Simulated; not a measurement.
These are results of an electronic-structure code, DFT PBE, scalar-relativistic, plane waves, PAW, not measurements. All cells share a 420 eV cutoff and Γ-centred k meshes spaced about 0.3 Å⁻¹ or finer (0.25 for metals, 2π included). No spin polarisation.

These are static total energies at zero pressure.

Two forms of SnGe3 were relaxed alike.

A.

```cif
data_structure
_symmetry_space_group_name_H-M 'R-3m:H'
_symmetry_Int_Tables_number 166
_cell_length_a 8.4898
_cell_length_b 8.4898
_cell_length_c 10.3751
_cell_angle_alpha 90.000
_cell_angle_beta 90.000
_cell_angle_gamma 120.000
_cell_volume 647.62
loop_
_atom_site_label
_atom_site_type_symbol
_atom_site_symmetry_multiplicity
_atom_site_Wyckoff_symbol
_atom_site_fract_x
_atom_site_fract_y
_atom_site_fract_z
_atom_site_occupancy
Sn1 Sn 6 c 0.00000 0.00000 0.13339 1
Ge1 Ge 18 h 0.83879 0.16121 0.54402 1
```

B.

```cif
data_structure
_symmetry_space_group_name_H-M 'R-3m:H'
_symmetry_Int_Tables_number 166
_cell_length_a 4.2209
_cell_length_b 4.2209
_cell_length_c 42.0618
_cell_angle_alpha 90.000
_cell_angle_beta 90.000
_cell_angle_gamma 120.000
_cell_volume 648.96
loop_
_atom_site_label
_atom_site_type_symbol
_atom_site_symmetry_multiplicity
_atom_site_Wyckoff_symbol
_atom_site_fract_x
_atom_site_fract_y
_atom_site_fract_z
_atom_site_occupancy
Sn1 Sn 6 c 0.66667 0.33333 0.68224 1
Ge1 Ge 6 c 0.66667 0.33333 0.92071 1
Ge2 Ge 6 c 0.00000 0.00000 0.90224 1
Ge3 Ge 6 c 0.33333 0.66667 0.82407 1
```

Question: Which placement of the atoms is lower in energy, and by how much?

Answer: A is lower, by 25 meV/atom. The two share one framework of sites and differ in which element sits where. A has Sn and Ge ordered on diamond sites, space group R-3m (No. 166), 27.0 Å³/atom and no gap on its mesh; B has Sn and Ge ordered on diamond sites, space group R-3m (No. 166), 27.0 Å³/atom and no gap. Counting Ge atoms around Sn (those within 1.25 times the shortest such distance or 1.15 times the sum of covalent radii, 1.27 where that leaves under three), A has Sn 3 and B has Sn 1. Even the lower one lies +0.05 eV/atom against the reference forms of the elements (uncorrected), so neither is stable at this level. In A, Sn is surrounded by 3 Ge at 2.66 Å and 1 Sn at 2.77 Å; Ge is surrounded by 3 Ge at 2.54–2.55 Å and 1 Sn at 2.66 Å. In B, Sn is surrounded by 1 Ge at 2.68 Å and 3 Sn at 2.77 Å; Ge on its first site has 3 Ge at 2.56 Å and 1 Sn at 2.68 Å; around Ge on its second site lie 4 Ge at 2.51–2.56 Å; 1 more site not described. Both come from invented guesses. The lowest form computed isn't among them: it has Sn and Ge ordered on diamond sites, space group I-42d (No. 122), 26.8 Å³/atom and lies 27 meV/atom below the best shown.

The k mesh leaves some 4 meV/atom of noise in the energy of each metallic cell. The zero gap of R-3m at 27.0 Å³/atom may come from the functional, which often closes small gaps.

Time and hardware: 10 of the runs behind this (PBE cell relaxation; inputs of 4 to 8 atoms) took 35 s to 17 min of wall time each (median 89 s), on one thread of Arm Neoverse V1. Launch command: `dft run input.yaml --threads 1 --pin off --max-ram 2560MiB --backend cpu --events-out ev --progress --plain --runs-dir out`. The hosts were shared, so the times are rough. The program was a development build.
